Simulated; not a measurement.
## ⁹¹Zr nuclear quadrupole resonance in ZrO2 at a changed volume

Cell: a diffraction structure from the COD, relaxed with PBE at fixed cell and then changed (volume scaled by 1.02, ions relaxed).

```xyz
12
Lattice="5.1761 0.0000 0.0000 0.0000 5.2432 0.0000 -0.8521 0.0000 5.2767" Properties=species:S:1:pos:R:3 pbc="T T T"
Zr    1.2499    0.2237    1.1077
Zr    3.5001    2.8452    1.5306
Zr    3.0741    5.0195    4.1690
Zr    0.8239    2.3979    3.7461
O     0.0555    1.7327    1.8292
O     4.6946    4.3543    0.8091
O     4.2686    3.5105    3.4475
O    -0.3706    0.8889    4.4676
O     1.9220    3.9704    2.5182
O     2.8281    1.3488    0.1201
O     2.4021    1.2727    2.7585
O     1.4959    3.8943    5.1566
```

Sites (sets of like atoms) are named by element and the number of their first atom in this list.

The numbers come from a DFT calculation (PBE, plane waves and PAW, scalar-relativistic, 420 eV cutoff, Γ-centred 6×6×6 k-points, Fermi–Dirac smearing 0.02 eV).

⁹¹Zr: I = 5/2, Q = -176.0 mb (year-2017 value). Static lattice, zero field.

Q: The simulated lines lie at 3.47, 6.86 MHz. What are |C_Q|, η and |V_zz| at Zr?

A: For I = 5/2 and η = 0 the lines are 3|C_Q|/20 and twice that; η pulls their ratio below 2. Here |C_Q| = 22.9 MHz, η = 0.09 and |V_zz| = 5.38 × 10²¹ V/m². The calculation gives V_zz positive; the lines don't show the sign. The site has 7 O at 2.06–2.28 Å.

Without spin–orbit coupling (the program notes it for Zr) the gradients can shift by some per cent, and by up to a factor of two, as the program warns.

The run behind this (12 atoms in its input) took 31 s of wall time on 4 threads of Arm Neoverse V2, with a peak memory of 0.94 GiB. Command: `dft run input.yaml --threads 4 --pin off --max-ram 8192MiB --backend cpu --events-out ev --progress --plain --runs-dir out`. The host was shared with other jobs. The program was a development build.
